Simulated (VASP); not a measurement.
## Lattice of CO2 across functionals and dispersion corrections

How much does the cell of CO2 depend on the functional? The levels: LDA, PBEsol, r2SCAN, r2SCAN + rVV10, SCAN, PBEsol + D3(BJ) and optB86b-vdW. LASPH is on for some levels and off for others; the table marks which. The start is a computed cell from the Materials Project.

Calculated with VASP 6.6.1; LDA; plane waves and PAW (C, O), in the first sound run; inputs show where later runs differ.

## (1) The structure

Before any relaxation, the start is as follows. Symmetry: I-42d, No. 122, tetragonal system. Conventional cell: a = 3.949 Å, b = 3.949 Å, c = 6.028 Å, α = 90.00°, β = 90.00°, γ = 90.00°. Nearest to C lie 4 O at 1.40 Å. Nearest to O lie 2 C at 1.40 Å. Farther neighbours and most contacts between anions are not listed.

## (2) Relaxation with LDA

The start need not lie at this functional's minimum. ISIF = 3 frees volume, shape and positions, and EDIFFG sets the threshold on forces and stress at which the search stops. LDA, the lowest rung, knows the local density alone.

Contents of INCAR:

```
SYSTEM = CO2
PREC = Accurate
ENCUT = 560
EDIFF = 1E-06
NELM = 100
ISMEAR = -1
SIGMA = 0.05
LREAL = .FALSE.
ALGO = Normal
GGA = CA
NBANDS = 22
LORBIT = 11
LWAVE = .FALSE.
LCHARG = .FALSE.
KPAR = 4
IBRION = 2
NSW = 60
ISIF = 3
EDIFFG = -0.01
```

Contents of POSCAR:

```
CO2
1.0
   -1.9747270000      1.9747270000      3.0140580000
    1.9747270000     -1.9747270000      3.0140580000
    1.9747270000      1.9747270000     -3.0140580000
C O
2 4
Direct
    0.7500000000      0.2500000000      0.5000000000
    0.0000000000      0.0000000000      0.0000000000
    0.7097980000      0.1250000000      0.0847980000
    0.0402020000      0.6250000000      0.9152020000
    0.3750000000      0.2902020000      0.4152020000
    0.8750000000      0.9597980000      0.5847980000
```

Contents of KPOINTS:

```
Automatic mesh
0
Gamma
8 8 8
0 0 0
```

The projector-augmented-wave data sets are C and O (PBE family, release 64).

The run is started by

```
$ mpirun -np 4 vasp_std
```

What it wrote:

```text
[banner, memory and clock lines left out]
running    4 mpi-ranks, on    1 nodes
 distrk:  each k-point on    1 cores,    4 groups
 distr:  one band on    1 cores,    1 groups

 POSCAR found type information on POSCAR C O
 POSCAR found :  2 types and       6 ions
|                                                                             |
|               ----> ADVICE to this user running VASP <----                  |
|                                                                             |
|     You enforced a specific xc type in the INCAR file but a different       |
|     [... a line on the potential file left out ...]
|     I HOPE YOU KNOW WHAT YOU ARE DOING!                                     |
|                                                                             |

 LDA part: xc-table for (Slater(with rela. corr.)+CA(PZ))
 , standard interpolation
 POSCAR, INCAR and KPOINTS ok, starting setup
 FFT: planning ... GRIDC
 FFT: planning ... GRID_SOFT
 FFT: planning ... GRID
 WAVECAR not read
 entering main loop
       N       E                     dE             d eps       ncg     rms          rms(c)
DAV:   1     0.169871516997E+03    0.16987E+03   -0.19625E+04  2596   0.153E+03
DAV:   2    -0.439440878568E+02   -0.21382E+03   -0.20639E+03  3454   0.329E+02
DAV:   3    -0.520624121459E+02   -0.81183E+01   -0.80811E+01  3304   0.658E+01
DAV:   4    -0.521445794247E+02   -0.82167E-01   -0.82041E-01  3216   0.733E+00
DAV:   5    -0.521458841459E+02   -0.13047E-02   -0.13042E-02  3268   0.884E-01    0.123E+01
DAV:   6    -0.493277221424E+02    0.28182E+01   -0.83001E+00  3214   0.220E+01    0.500E+00
DAV:   7    -0.492374801742E+02    0.90242E-01   -0.61409E-01  3142   0.600E+00    0.274E+00
DAV:   8    -0.491877147811E+02    0.49765E-01   -0.86055E-02  3136   0.267E+00    0.471E-01
DAV:   9    -0.491846711391E+02    0.30436E-02   -0.19096E-02  3208   0.110E+00    0.187E-01
DAV:  10    -0.491844223960E+02    0.24874E-03   -0.17963E-03  3154   0.355E-01    0.598E-02
DAV:  11    -0.491843799972E+02    0.42399E-04   -0.19668E-04  3232   0.107E-01    0.192E-02
DAV:  12    -0.491843798197E+02    0.17749E-06   -0.13943E-05  3184   0.292E-02    0.379E-03
DAV:  13    -0.491843798176E+02    0.20809E-08   -0.18072E-06  2218   0.988E-03
   1 F= -.49184380E+02 E0= -.49184380E+02  d E =-.491844E+02
 curvature:   0.00 expect dE= 0.000E+00 dE for cont linesearch  0.000E+00
 trial: gam= 0.00000 g(F)=  0.323E-01 g(S)=  0.283E+00 ort = 0.000E+00 (trialstep = 0.100E+01)
 search vector abs. value=  0.316E+00
 bond charge predicted
       N       E                     dE             d eps       ncg     rms          rms(c)
DAV:   1    -0.498923343112E+02   -0.70795E+00   -0.31470E+01  3184   0.487E+01    0.654E+00
DAV:   2    -0.491909961840E+02    0.70134E+00   -0.19326E+00  2956   0.110E+01    0.220E+00
DAV:   3    -0.491189822270E+02    0.72014E-01   -0.30517E-01  3244   0.380E+00    0.556E-01
DAV:   4    -0.491108251643E+02    0.81571E-02   -0.20837E-02  3226   0.127E+00    0.271E-01
DAV:   5    -0.491096857203E+02    0.11394E-02   -0.42717E-03  3178   0.520E-01    0.715E-02
DAV:   6    -0.491096175384E+02    0.68182E-04   -0.46436E-04  3154   0.168E-01    0.229E-02
DAV:   7    -0.491096199617E+02   -0.24233E-05   -0.11910E-05  3196   0.312E-02    0.112E-02
DAV:   8    -0.491096188851E+02    0.10766E-05   -0.14791E-06  2102   0.923E-03    0.349E-03
DAV:   9    -0.491096188104E+02    0.74694E-07   -0.84214E-07  1718   0.712E-03
   2 F= -.49109619E+02 E0= -.49109619E+02  d E =0.747610E-01
[... from here on, the cycles between the ionic steps are left out ...]
   3 F= -.49252298E+02 E0= -.49252298E+02  d E =-.679183E-01
   4 F= -.49252306E+02 E0= -.49252306E+02  d E =-.679262E-01
   5 F= -.49264727E+02 E0= -.49264727E+02  d E =-.124208E-01
   6 F= -.49268197E+02 E0= -.49268197E+02  d E =-.158914E-01
   7 F= -.49268218E+02 E0= -.49268218E+02  d E =-.159117E-01
   8 F= -.49268214E+02 E0= -.49268214E+02  d E =-.159083E-01
   9 F= -.49268613E+02 E0= -.49268613E+02  d E =-.398914E-03
  10 F= -.49269038E+02 E0= -.49269038E+02  d E =-.823444E-03
 curvature:  -1.95 expect dE=-0.121E-02 dE for cont linesearch -0.302E-07
 trial: gam= 1.35381 g(F)=  0.199E-03 g(S)=  0.423E-03 ort =-0.265E-05 (trialstep = 0.500E+00)
 search vector abs. value=  0.145E-02
 bond charge predicted
       N       E                     dE             d eps       ncg     rms          rms(c)
DAV:   1    -0.492696401414E+02   -0.60198E-03   -0.25471E-02  2812   0.135E+00    0.167E-01
DAV:   2    -0.492692448798E+02    0.39526E-03   -0.99846E-04  3118   0.254E-01    0.683E-02
DAV:   3    -0.492691765559E+02    0.68324E-04   -0.13493E-04  3172   0.824E-02    0.236E-02
DAV:   4    -0.492691667648E+02    0.97911E-05   -0.15165E-05  3244   0.339E-02    0.484E-03
DAV:   5    -0.492691664843E+02    0.28047E-06   -0.21529E-06  2418   0.126E-02
  11 F= -.49269166E+02 E0= -.49269166E+02  d E =-.128708E-03
 trial-energy change:   -0.000129  1 .order   -0.000126   -0.000309    0.000058
 step:   0.4210(harm=  0.4210)  dis= 0.00001  next Energy=   -49.269168 (dE=-0.130E-03)
 reached required accuracy - stopping structural energy minimisation
```

The job ended after 35 s (4 MPI ranks of Intel Xeon 6975P-C (Granite Rapids), shared host; peak memory 0.75 GiB; 2.3 min of CPU time).

Lines that name or quote the potential files are left out of all logs, and their timing lines are given in words.

OUTCAR, selected parts (step 2):

```text
ion  position               nearest neighbor table
   1  0.750  0.250  0.500-   3 1.40   4 1.40   6 1.40   5 1.40
   2  0.000  0.000  0.000-   3 1.40   5 1.40   6 1.40   4 1.40
   3  0.710  0.125  0.085-   1 1.40   2 1.40
   4  0.040  0.625  0.915-   1 1.40   2 1.40
   5  0.375  0.290  0.415-   2 1.40   1 1.40
   6  0.875  0.960  0.585-   1 1.40   2 1.40

  LATTYP: Found a body centered tetragonal cell.
 ALAT       =     3.9494540000
 C/A-ratio  =     1.5263162959

 Subroutine GETGRP returns: Found  8 space group operations
 (whereof  4 operations were pure point group operations)

The static configuration has the point symmetry S_4 .
 The point group associated with its full space group is D_2d.

 Found     59 irreducible k-points:

   k-points           NKPTS =     59   k-points in BZ     NKDIM =     59   number of bands    NBANDS=     22

   dimension x,y,z NGX =    32 NGY =   32 NGZ =   32
   dimension x,y,z NGXF=    64 NGYF=   64 NGZF=   64

   ENCUT  =  560.0 eV  41.16 Ry    6.42 a.u.   7.93  7.93  7.93*2*pi/ulx,y,z

   NELECT =      32.0000    total number of electrons

 k-points in reciprocal lattice and weights: Automatic mesh
   0.00000000  0.00000000  0.00000000       0.002
   0.12500000 -0.00000000  0.00000000       0.016
   0.25000000 -0.00000000  0.00000000       0.016
   0.37500000 -0.00000000  0.00000000       0.016
   0.50000000 -0.00000000  0.00000000       0.008
   0.12500000  0.12500000  0.00000000       0.016
   0.25000000  0.12500000  0.00000000       0.031
   0.37500000  0.12500000  0.00000000       0.031
   0.50000000  0.12500000  0.00000000       0.031
[...]
-0.37500000 -0.37500000  0.37500000       0.004
   0.50000000  0.50000000  0.50000000       0.002

 average (electrostatic) potential at core
       1 -54.7025       2 -54.7025       3 -71.9570       4 -71.9570       5 -71.9570
       6 -71.9570

 E-fermi :   3.5850

 k-point     1 :       0.0000    0.0000    0.0000
  band No.  band energies     occupation
    ...
     12       1.1182      2.00000
     13       1.1182      2.00000
     14       1.5645      2.00000
     15       1.5645      2.00000
     16       2.0144      2.00000
     17       9.9815      0.00000
     18      11.9995      0.00000
     19      11.9995      0.00000
     20      12.2973      0.00000
     21      14.7783      0.00000
    ...

 k-point     2 :       0.1250   -0.0000    0.0000
  band No.  band energies     occupation
    ...
     12       0.9620      2.00000
     13       1.1850      2.00000
     14       1.3409      2.00000
     15       1.5662      2.00000
     16       1.8904      2.00000
     17      10.2024      0.00000
     18      11.9608      0.00000
     19      12.0378      0.00000
     20      12.6170      0.00000
     21      14.6082      0.00000
    ...

 k-point     3 :       0.2500   -0.0000    0.0000
  band No.  band energies     occupation
    ...
     12       0.0885      2.00000
     13       0.8200      2.00000
     14       1.5182      2.00000
     15       1.5792      2.00000
     16       1.9884      2.00000
     17      10.6305      0.00000
     18      11.9549      0.00000
     19      12.1135      0.00000
     20      13.1675      0.00000
     21      14.4104      0.00000
    ...

  Total        0.0300261      0.0300261      0.0196689      0.0000000      0.0000000      0.0000000
  in kB        1.0833855      1.0833855      0.7096847      0.0000000      0.0000000      0.0000000
  external PRESSURE =       0.9588185 kB  Pullay stress =       0.0000000 kB

  energy-cutoff  :      560.00
  volume of cell :       44.40
      direct lattice vectors                 reciprocal lattice vectors
    -1.938430653  1.938430653  2.954373229     0.000000000  0.257940618  0.169240635
     1.938430653 -1.938430653  2.954373229     0.257940618  0.000000000  0.169240635
     1.938430653  1.938430653 -2.954373229     0.257940618  0.257940618  0.000000000

 POSITION                                       TOTAL-FORCE (eV/Angst)
 -----------------------------------------------------------------------------------
     -0.00000      1.93843      1.47719         0.000000     -0.000000     -0.000000
      0.00000      0.00000     -0.00000         0.000000     -0.000000     -0.000000
     -0.96922      1.28102      2.21578         0.000000     -0.003354      0.000000
      2.90765      0.65741     -0.73859         0.000000      0.003354      0.000000
      0.65741      0.96922      0.73859         0.003354     -0.000000      0.000000
      1.28102      0.96922      3.69297        -0.003354     -0.000000      0.000000
 -----------------------------------------------------------------------------------
    total drift:                               -0.000001     -0.000001     -0.000002

  FREE ENERGIE OF THE ION-ELECTRON SYSTEM (eV)
  ---------------------------------------------------
  free  energy   TOTEN  =       -49.2691664843 eV

  energy  without entropy=      -49.2691664843  energy(sigma->0) =      -49.26916648

 reached required accuracy - stopping structural energy minimisation

 total charge
# of ion       s       p       d       tot
------------------------------------------
    1        0.779   1.606   0.000   2.385
    2        0.779   1.606   0.000   2.385
    3        1.551   3.633   0.000   5.184
    4        1.551   3.633   0.000   5.184
    5        1.551   3.633   0.000   5.184
    6        1.551   3.633   0.000   5.184
--------------------------------------------------
tot          7.760  17.744   0.000  25.504

[... 3 further parts left out ...]
```

CONTCAR:

```
CO2
   1.00000000000000
    -1.9384306526683395    1.9384306526683395    2.9543732287530626
     1.9384306526683395   -1.9384306526683395    2.9543732287530626
     1.9384306526683395    1.9384306526683395   -2.9543732287530626
  C               O
     2     4
Direct
     0.7500000000000000    0.2500000000000000    0.5000000000000000
     0.0000000000000000    0.0000000000000000    0.0000000000000000
     0.7054264183078157    0.1250000000000000    0.0804264183078157
     0.0445735816921842    0.6250000000000000    0.9195735816921843
     0.3750000000000000    0.2945735816921842    0.4195735816921842
     0.8750000000000000    0.9554264183078157    0.5804264183078157
```

The gap is read on the k-mesh alone, so it is an upper bound where the band edges lie off the mesh. The PAW data sets were made with PBE, though LDA sets exist; this is a small mismatch. The run keeps the 8 symmetry operations of its start, so it cannot find a distortion of lower symmetry.

Step by step:

| step | energy less that of the first step (eV) | largest force (eV/Å) | pressure (GPa) | volume (Å³) |
| --- | --- | --- | --- | --- |
| 1 | 0.0000 | 0.4092 | -11.67 | 47.01 |
| 2 | 0.0748 | 1.3706 | 17.48 | 43.24 |
| 3 | -0.0679 | 0.2677 | -1.05 | 45.41 |
| 4 | -0.0679 | 0.2819 | -0.81 | 45.38 |
| 5 | -0.0803 | 0.1448 | -0.34 | 44.94 |
| 6 | -0.0838 | 0.0300 | 0.00 | 44.58 |
| 7 | -0.0838 | 0.0218 | -0.01 | 44.55 |
| 8 | -0.0838 | 0.0161 | 0.00 | 44.54 |
| 9 | -0.0842 | 0.0027 | -0.12 | 44.52 |
| 10 | -0.0847 | 0.0321 | -0.46 | 44.48 |
| 11 | -0.0848 | 0.0034 | 0.10 | 44.40 |

| conventional cell, symmetrised | before | after | change |
| --- | --- | --- | --- |
| a (Å) | 3.949 | 3.877 | -1.8 % |
| b (Å) | 3.949 | 3.877 | -1.8 % |
| c (Å) | 6.028 | 5.909 | -2.0 % |
| volume (Å³/atom) | 7.84 | 7.40 | -5.6 % |

The atoms that moved most (Å, as changes of fractional coordinates times the final cell):

| atom | dx | dy | dz | length |
| --- | --- | --- | --- | --- |
| O6 | -0.017 | 0.000 | 0.000 | 0.017 |
| O3 | 0.000 | -0.017 | 0.000 | 0.017 |
| O4 | 0.000 | 0.017 | 0.000 | 0.017 |
| O5 | 0.017 | 0.000 | 0.000 | 0.017 |

The relaxed structure:

```
C O
1.0
    -1.93843    1.93843    2.95437
     1.93843   -1.93843    2.95437
     1.93843    1.93843   -2.95437
C O
2 4
Direct
  0.75000 0.25000 0.50000
  0.00000 0.00000 0.00000
  0.70543 0.12500 0.08043
  0.04457 0.62500 0.91957
  0.37500 0.29457 0.41957
  0.87500 0.95543 0.58043
```

This step gave:

```
electrons                       : 32
bands                           : 22
irreducible k-points            : 59
symmetry operations             : 8
free energy (TOTEN)             : -49.27 eV
Fermi energy                    : 3.585 eV
pressure                        : 0.09588 GPa
metallic                        : no
valence top at k                : 0.5, 0, 0
conduction bottom at k          : 0, 0, 0
least direct gap at k           : 0, 0, 0
SCF cycles over all ionic steps : 69
gap on the k-mesh               : 7.494 eV
least direct gap on the k-mesh  : 7.967 eV
```

It ends with a largest force of 0.003 eV/Å and a pressure of 0.10 GPa. The conventional cell has a = 3.877 and c = 5.909 Å.

[end of part 1 of 3]

[Lines on the potential files, build, host, timing and source positions are cut from VASP's logs without a mark.]

[Logs are printed without paths, hosts, clocks, repeated set-up lines and the standing remarks that a program may print on its own settings, such as how far it seeks lower states.]

[Hosts, paths, dates, database ids (printed as entryN), source tags and the programs' standing remarks are cut or masked in the printed files.]

[A measured line is paired with the nearest computed mode of its activity, which favours agreement.]

[In band tables of VASP the shares of atoms and orbitals are scaled to a sum of 1 inside the atoms' spheres.]
